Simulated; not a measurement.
## Cr₃Rh: settings compared

Input:

```yaml
crystal:
  lattice:
    - [4.649275, 0.0, 0.0]
    - [0.0, 4.649275, 0.0]
    - [0.0, 0.0, 4.649275]
  atoms:
    - { symbol: Cr, position: [0.25, 0.0, 0.5] }
    - { symbol: Cr, position: [0.5, 0.75, 0.0] }
    - { symbol: Cr, position: [0.75, 0.0, 0.5] }
    - { symbol: Cr, position: [0.5, 0.25, 0.0] }
    - { symbol: Cr, position: [0.0, 0.5, 0.75] }
    - { symbol: Cr, position: [0.0, 0.5, 0.25] }
    - { symbol: Rh, position: [0.0, 0.0, 0.0] }
    - { symbol: Rh, position: [0.5, 0.5, 0.5] }
  symmetry: { tolerance: 0.0003 }
kpoints:
  mp_grid: { grid: [4, 4, 4], shift: [0, 0, 0] }
magnetization:
  spin_polarized: false
scf:
  occupations: { method: fermi_dirac }
hamiltonian:
  pseudopotentials: { kind: paw }
  xc: pbe
basis:
  ecutwfc: 420
output:
  forces: true
  stress: true
  eigenvalues: true
```

Launch command:

```bash
dft run input.yaml --threads 1 --pin off --max-ram 2560MiB --backend cpu --events-out ev --progress --plain --runs-dir out
```

Origin of the cell: a known structure type with other elements, at an estimated volume, so it need not be a known compound.

The smearing width isn't typed, so it takes its default of 0.1 eV.

Output of this run (shortened):

```
SCF iter   1: F=—  HF=-33071.783583 eV  Δρ=4.12e-3  dr2=4.30e-3
SCF iter   2: F=—  HF=-33071.784337 eV  Δρ=2.27e-3  dr2=1.39e-3
SCF iter   3: F=—  HF=-33071.784709 eV  Δρ=5.49e-4  dr2=1.86e-4
SCF iter   4: F=—  HF=-33071.784669 eV  Δρ=1.37e-4  dr2=1.36e-5
SCF iter   5: F=—  HF=-33071.785035 eV  Δρ=4.70e-5  dr2=2.49e-6
SCF iter   6: F=-33071.785035 eV  HF=-33071.785035 eV  Δρ=8.08e-6  dr2=5.56e-8
SCF 1 converged in 6 iterations: F = -33071.785035 eV  dr2 = 5.56e-8
SCF converged after 6 iterations
Free energy (F): -33071.785035 eV
Harris-Foulkes:  -33071.785035 eV  (|F-HF|=1.27e-8)
Internal energy: -33071.301962 eV  (E = F + TS)
E sigma→0 (E₀):  -33071.543498 eV
Entropy (-TS):   -0.483073 eV (-60.384 meV/atom)
Fermi energy:    19.501681 eV
--- Per-component energies (eV) ---
  E_band       = -1136.524376
  E_kinetic    = 3201.828752
  E_local      = -10547.579491  (includes V_loc(G=0)·N_el)
  E_nonlocal   = 1176.159427
  E_hartree    = 4317.182818
  E_xc         = -1283.511651
  E_vxc        = -1628.456394  (∫ρ·V_xc dr)
  E_paw        = -14339.961210  (= ΣΔE_a)
  E_vpaw       = -1972.859589  (= ΣTr[D̂ρ^β])
  E_aug_tail   = 0.003642  (compensation charges beyond the density's cutoff)
  E_ewald      = -15595.424249
  E_smearing   = -0.483073  (= −TS)
  Σ components = -33071.785035   (vs F -33071.785035, Δ=0.00e0)
--- Forces (eV/Å), atoms counted from 1 ---
  atom   1  Cr     0.000000    -0.000000     0.000000
  atom   2  Cr     0.000000     0.000000     0.000000
  atom   3  Cr     0.000000     0.000000     0.000000
  atom   4  Cr    -0.000000    -0.000000     0.000000
  atom   5  Cr    -0.000000     0.000000     0.000000
  atom   6  Cr    -0.000000     0.000000    -0.000000
  atom   7  Rh     0.000000     0.000000    -0.000000
  atom   8  Rh     0.000000    -0.000000     0.000000
  max |Σ_I F_I| component: 1.45e-17 eV/Å
--- Stress (GPa, compression-positive) ---
       -2.279498       0.000000      -0.000000
        0.000000      -2.279498       0.000000
        0.000000       0.000000      -2.279498
  P = ⅓ Tr σ = -2.2795 GPa (-22.795 kbar)
```

The same input was run again with these changes:

1. `magnetization` { spin_polarized: false } → { spin_polarized: true } (starts: flip); `scf.algorithm` default → direct_min; typed moments: none
2. `scf.algorithm` default → density_mixing; `hamiltonian.dispersion` default → d3bjatm
3. `hamiltonian.hubbard` default → { sites: [{ species: Rh, l: d, u_eff: 5.0 }], double_counting: fll }; `scf.eigensolver.kind` default → davidson; `scf.occupations.method` fermi_dirac → tetrahedron
4. `scf.occupations` misspelt as occupationss; `scf.max_iter` default → 75

```tsv
run	end	SCF iterations	P (GPa)	max force component (eV/Å)	moment (μB)	ΔE(σ→0) (meV/atom)
base	converged	6	-2.28	0.000	–	0
1	converged	9	-2.28	0.000	0.00	0.00
2	converged	6	-7.66	0.000	–	–
3	converged	10	-1.61	0.000	–	–
4	input refused	0	–	–	–	–
```

Energies are compared only where functional, datasets, charge and starting cell are the same.

Caveats of the base run: no spin polarisation, so a magnetic state may lie lower; the k mesh is coarse if the cell is a metal.

Run 1: no moments, though an odd count or open d shells may carry them; spin is on but no moment was typed.
Run 3: forces and stress under tetrahedra may miss the slope of the energy.

The base run took 2.9 s of wall time on 1 CPU thread(s) of a shared host, from the program's own first density.
